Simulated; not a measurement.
Competing defect configurations in bixbyite In2O3, charge −2

Calculated with an electronic-structure code (density functional theory, PAW, plane waves); no spin–orbit coupling unless a column names it. Supercell In31O48Na, charge −2, a = 10.161 Å, b = 10.161 Å, c = 10.161 Å, α = 90.00°, β = 90.00°, γ = 90.00°, the single k point (¼, ¼, ¼) without its symmetry partners. All starts hold the same atoms, so total energies compare directly. Each was relaxed with PBEsol in a fixed cell; other functionals are single points on PBEsol atoms.

Starts (places in fractions of the cell):
- start 1: Na started on an In site at (0.534, 0.500, 0.250)
- start 2: Na started on an In site at (0.250, 0.250, 0.250)

Q: Which start is likely to end lowest, and by about how much?

A: PBEsol: start 2, by 0.07 eV over the next; HSE06: start 2, by 0.08 eV over the next.

```
  start  PBEsol energy above the lowest (eV)  HSE06 energy above the lowest (eV)  moment (μB; PBEsol, HSE06)    nearest atoms at the end (Å)
start 1                                 0.07                                0.08                 0 (no spin)  O 2.24, O 2.24, O 2.36, O 2.36
start 2                                 0.00                                0.00                 0 (no spin)  O 2.34, O 2.34, O 2.34, O 2.34
```

The functionals agree on the lowest. By HSE06 the Boltzmann weight of the second against the lowest is about 0.4 at 1000 K, before site counts and vibrations.

Nearest atoms count from the first placed atom, else from the first vacant site. Each end is a point of small forces, not tested as a minimum, and a lower structure may exist that no start reached.

Timing: 5 timed runs behind this (inputs of 80 atoms) took 4.1 to 26 s of wall time each (median 4.8 s), on one NVIDIA GB200 GPU, with 8 threads of Arm Neoverse V2. Of these: PBEsol relaxation (2 runs), 4.6 to 4.8 s each; HSE06 single point (2 runs), 26 s each. Each time covers all that its run computed. The hosts were shared, so the times are rough. The program was a development build.
